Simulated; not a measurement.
Level of theory: DFT PBE, scalar-relativistic, plane waves, PAW. Cutoff 420 eV, Γ-centred meshes of about 0.25 Å⁻¹ or finer for metals and 0.3 Å⁻¹ for insulators (2π included), Gaussian smearing. No spin polarisation.

All energies are static (0 K, no zero-point motion).

Two forms of Li₄Si were relaxed alike.

A. Space group Im-3m (No. 229), cubic, a = 5.927 Å. Li has 2 Si at 2.57 Å and 6 Li at 2.96 Å; Si has 8 Li at 2.57 Å.

B. Space group Pmmn (No. 59), orthorhombic, a = 4.521 Å, b = 8.130 Å, c = 5.090 Å. Li on a site of symmetry m is surrounded by 1 Li at 2.57 Å, 1 Si at 2.59 Å, 2 Li at 2.86 Å and 2 Si at 2.88 Å; around Li on a site of symmetry mm2 lie 2 Si at 2.49–2.60 Å and 2 Li at 2.69 Å; around Li on a second site of symmetry mm2 lie 2 Si at 2.53 Å and 4 Li at 2.57–2.69 Å; Si has 6 Li at 2.49–2.60 Å and 4 Li at 2.88 Å.

Problem. Which is lower in energy, and by how much?

Solution. B is lower, by 14 meV/atom. A has space group Im-3m (No. 229), 20.8 Å³/atom and a gap of 0.34 eV on its mesh; B has space group Pmmn (No. 59), 18.7 Å³/atom and no gap. Counting Li atoms around Si (those within 1.25 times the shortest such distance or 1.15 times the sum of covalent radii; a plus sign parts nearer from farther groups), A has Si 8 and B has Si 6+4. The denser one is the lower, and pressure would at first widen the difference. Both come from trial cells of a structure search, whose lowest cell (I4/m, 15.3 Å³/atom) lies 101 meV/atom below the lower of the two.

For metals, differences of a few meV/atom aren't resolved. Kohn–Sham gaps at this level usually fall short of measured ones. Small gaps are read on the mesh alone, and bands can cross between its points. Cells relaxed within their symmetry can be saddle points. Some structure types and database cells were kept out of the candidates from the start, so a known form may be missing.

Timing: 3 of the runs behind this (PBE cell relaxation; inputs of 5 to 10 atoms) needed 14 to 93 s of wall time each, on one thread of Intel Xeon Platinum 8259CL (Skylake/Cascade Lake). Launch command: `dft run input.yaml --threads 1 --pin off --max-ram 2560MiB --backend cpu --events-out ev --progress --plain --runs-dir out`. The hosts were shared, and the program was a development build.
